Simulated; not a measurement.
Method: DFT PBE, scalar-relativistic, plane waves, PAW. Each cell gets a short relaxation within its symmetry: 420 eV, a coarse mesh through Γ, smearing of 0.2 eV, at most 16 steps to 0.08 eV/Å and 0.8 GPa. No spin polarisation. Energies are free energies per atom, good to about 0.1 eV/atom between metallic cells, end volumes are rough, and groups of ends are read at 0.1 Å.

The elements of BiSb4 can share one set of fixed sites in Pm-3m (No. 221) in more than one way. Two unrelaxed cells with guessed sizes:

First order: Sb on 1a and 3c; Bi on 1b.

Space group Pm-3m (No. 221). a = 5.347 Å, b = 5.347 Å, c = 5.347 Å, α = 90.00°, β = 90.00°, γ = 90.00°
```json
{"atom": "Sb", "site": "1a", "symmetry": "m-3m", "x": "0.0000", "y": "0.0000", "z": "0.0000"}
{"atom": "Sb", "site": "3c", "symmetry": "4/mm.m", "x": "0.0000", "y": "0.5000", "z": "0.5000"}
{"atom": "Bi", "site": "1b", "symmetry": "m-3m", "x": "0.5000", "y": "0.5000", "z": "0.5000"}
```

Second order: Sb on 3c and 1b; Bi on 1a.

Space group Pm-3m (No. 221). a = 5.371 Å, b = 5.371 Å, c = 5.371 Å, α = 90.00°, β = 90.00°, γ = 90.00°
```csv
atom,site,symmetry,x,y,z
Sb,3c,4/mm.m,0.0000,0.5000,0.5000
Sb,1b,m-3m,0.5000,0.5000,0.5000
Bi,1a,m-3m,0.0000,0.0000,0.0000
```

Question: Which choice of sites is favoured after relaxing, and by what margin per atom?

Answer: The second ends lower, by about 0.24 eV/atom. Both keep their space group. The first ends at 38.4 Å³/atom with a = 5.770 Å. Around Sb on a site of symmetry m-3m lie 12 Sb at 4.08 Å (long against covalent radii, as for large ions); Sb on a site of symmetry 4/mmm has 2 Bi at 2.89 Å and 12 Sb at 4.08 Å; around Bi lie 6 Sb at 2.89 Å. The second ends at 35.8 Å³/atom with a = 5.633 Å. Around Sb on a site of symmetry 4/mmm lie 2 Sb at 2.82 Å, 4 Bi at 3.98 Å and 8 Sb at 3.98 Å; around Sb on a site of symmetry m-3m lie 6 Sb at 2.82 Å; Bi has 12 Sb at 3.98 Å. The lowest end of the whole screen lies 0.54 eV/atom under the better of the two.

Spin–orbit coupling, which can matter for Bi and Sb, is left out. Both are trial structures, held by their symmetry.

Cost: of two of the runs behind this (PBE cell relaxation; inputs of 5 atoms), the shorter took 5.6 s of wall time and the longer 9.2 s, on one thread of Arm Neoverse V2. Launch command: `dft run input.yaml --threads 1 --pin off --max-ram 2560MiB --backend cpu --events-out ev --progress --plain --runs-dir out`. The hosts were shared, so the times are rough. The program was a development build.
